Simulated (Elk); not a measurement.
# Turning relativity up and down in Cs (fcc type)

```xyz
1
Lattice="0.0000 3.8770 3.8770 3.8770 0.0000 3.8770 3.8770 3.8770 0.0000" Properties=species:S:1:pos:R:3 pbc="T T T"
Cs    0.0000    0.0000    0.0000
```

The cell is a prototype at a set volume, not relaxed; it needn't be the stable phase.

Level of theory: DFT with PBE, scalar-relativistic, in Elk 11.2.3 (with local patches); a Γ-centred 10×10×10 k mesh, Fermi–Dirac smearing of 0.082 eV, R·Kmax = 7.5, lmax = 8, sphere radii Cs 2.60 bohr, no spin polarisation. all-electron APW+lo with Dirac cores.

Spin–orbit coupling is left out of the bands (the Dirac cores keep it), which matters for the heavy atoms. Elk's basis wasn't converged run by run.

The speed of light is multiplied by the factor in the first column at a fixed cell: 100 is the non-relativistic limit, and factors under 1 make relativity stronger than in nature. Core levels are depths below the Fermi level (valence top where gapped). The bcc partner has the same volume and radius and a 9×9×9 mesh; energies are extrapolated to zero smearing.

| c/c0 | Cs 4s (eV) | Cs 4p splitting (eV) | E(fcc) − E(bcc) (meV/atom) | sphere electrons − Z, Cs |
| --- | --- | --- | --- | --- |
| 0.85 | 224.7 | 19.97 | 0.8 | -2.407 |
| 0.9 | 221.7 | 17.49 | 1.1 | ? |
| 1 | 217.2 | 13.77 | ? | -2.436 |
| 5 | 201.1 | 0.49 | 2.5 | -2.513 |
| 100 | 200.5 | 0.00 | 2.6 | -2.516 |

(1) Fill in "sphere electrons − Z, Cs" for the row "0.9".

(2) Give the missing entry: row "1", column "E(fcc) − E(bcc) (meV/atom)".

(3) How does the Cs 4p splitting scale with c?

Results:

(1) -2.418.

(2) 1.4.

(3) From c/c0 = 0.85 to 5 it falls from 19.97 to 0.49 eV, a power of c^-2.09. First-order theory gives c^−2; the excess comes from higher orders in (Z/c)², which pull the p1/2 state in.

Time and hardware: 10 timed runs behind this needed 20 to 30 s of wall time each (median 26 s), on one thread of Arm Neoverse V2. Launch command: `OMP_NUM_THREADS=1 elk`. The hosts were shared with other jobs.
